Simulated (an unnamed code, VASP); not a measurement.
**RbCl: VASP beside the unnamed code**

INCAR

```
ALGO     = Normal         # electronic algorithm
EDIFF    = 1E-6           # SCF threshold, eV
ENCUT    = 520            # plane-wave cutoff, eV
GGA      = PE             # functional
ISIF     = 2              # what is computed and relaxed
ISMEAR   = -1             # smearing method
LASPH    = T              # aspherical terms in the spheres
LCHARG   = F              # write CHGCAR
LREAL    = F              # projectors in reciprocal space
LWAVE    = F              # write WAVECAR
NBANDS   = 15             # bands
NELM     = 100            # most SCF steps
PREC     = Accurate       # precision mode
SIGMA    = 0.02           # smearing width, eV
```

The input KPOINTS:

```
k-points
0
Gamma
  6 6 6
```

File POSCAR:

```
RbCl
1.0
    3.9324528238      0.0000000000      0.0000000000
    0.0000000000      3.9324528238      0.0000000000
    0.0000000000      0.0000000000      3.9324528238
Rb Cl
1 1
Direct
    0.0000000000      0.0000000000      0.0000000000
    0.5000000000      0.5000000000      0.5000000000
```

Input for the unnamed code:

```yaml
crystal:
  lattice:
    - [3.9324528238, 0.0, 0.0]
    - [0.0, 3.9324528238, 0.0]
    - [0.0, 0.0, 3.9324528238]
  atoms:
    - { symbol: Rb, position: [0.0, 0.0, 0.0] }
    - { symbol: Cl, position: [0.5, 0.5, 0.5] }
kpoints:
  mp_grid: { grid: [6, 6, 6] }
  band_path:
    path:
      - [[0.0, 0.0, 0.0], [0.0, 0.5, 0.0], [0.5, 0.5, 0.0], [0.0, 0.0, 0.0], [0.5, 0.5, 0.5], [0.0, 0.5, 0.0]]
      - [[0.5, 0.5, 0.5], [0.5, 0.5, 0.0]]
    npoints: 10
hamiltonian:
  xc: pbe
scf:
  occupations: { method: fermi_dirac, width: 0.02 }
  n_extra_bands: 4
output:
  forces: true
  stress: true
  eigenvalues: true
```

The cell was built by a generator and needn't be a form met in nature.

Alike in both runs: task single point; functional PBE; k mesh 6 × 6 × 6; occupations fermi-dirac, width 0.02 eV; no spin polarisation.

```csv
,VASP,unnamed code
version,VASP 6.6.1,unnamed code
potentials or method,"VASP PAW PBE potentials, release 64 (Rb_sv, Cl)","plane waves, PAW"
plane-wave cutoff (eV),520,420
valence electrons in the cell,16,16
```

|  | VASP | unnamed code | unnamed code less VASP |
| --- | --- | --- | --- |
| gap on the k mesh at the Fermi level (eV) | 4.98 | 4.98 | +0.002 |
| pressure (GPa) | 1.0 | 1.0 | -0.01 |

The functional is the same, so the differences come from potentials, cutoffs and numerics.

A k mesh can miss the band edges. As with any semilocal functional, this PBE gap is likely too small.
